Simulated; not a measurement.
How far is this Zr₂H from the hull?

Method: DFT PBE, scalar-relativistic, plane waves, PAW. All cells share a 420 eV cutoff and Γ-centred k meshes spaced about 0.3 Å⁻¹ or finer (0.25 for metals, 2π included). No spin polarisation.

The zero of energy is the elements' standard structures at the same level (H₂ as a molecule); no fitted shifts are applied.

All energies are static (0 K, no zero-point motion). With hydrogen, zero-point motion can shift formation energies by some tens of meV/atom.

The competitors are the elements and 3 reference phases of this chemical system (from databases or known types: ZrH, ZrH2, ZrH3), relaxed at the same level; other known phases may be missing.

The candidate was reached from: random cell.

```cif
data_structure
_symmetry_space_group_name_H-M 'Pn-3m:1'
_symmetry_Int_Tables_number 224
_cell_length_a 4.6487
_cell_length_b 4.6487
_cell_length_c 4.6487
_cell_angle_alpha 90.000
_cell_angle_beta 90.000
_cell_angle_gamma 90.000
_cell_volume 100.46
loop_
_atom_site_label
_atom_site_type_symbol
_atom_site_symmetry_multiplicity
_atom_site_Wyckoff_symbol
_atom_site_fract_x
_atom_site_fract_y
_atom_site_fract_z
_atom_site_occupancy
Zr1 Zr 4 c 0.75000 0.25000 0.25000 1
H1 H 2 a 0.50000 0.50000 0.50000 1
```

Problem. Where does it stand against these competitors?

Solution. Not stable. Its formation energy is -0.258 eV/atom. The lowest competing mixture at this composition is this:

| phase | space group | source | share of atoms | ΔE_f (eV/atom) |
| --- | --- | --- | --- | --- |
| Zr | - | element | 0.3333 | -0.0009 |
| ZrH | P4_2/mmc (No. 131) | COD | 0.6667 | -0.433 |

The lowest database cell of Zr (-0.0009) lies slightly below the reference, hence the non-zero entry.

The mixture lies at -0.289 eV/atom, and the candidate lies 31 meV/atom above it. The candidate matches no cell in the subsets of the Crystallography Open Database and the Materials Project at hand. That margin is within the range where metastable phases are often made. Phonons aren't part of this comparison. It has the cuprite type.
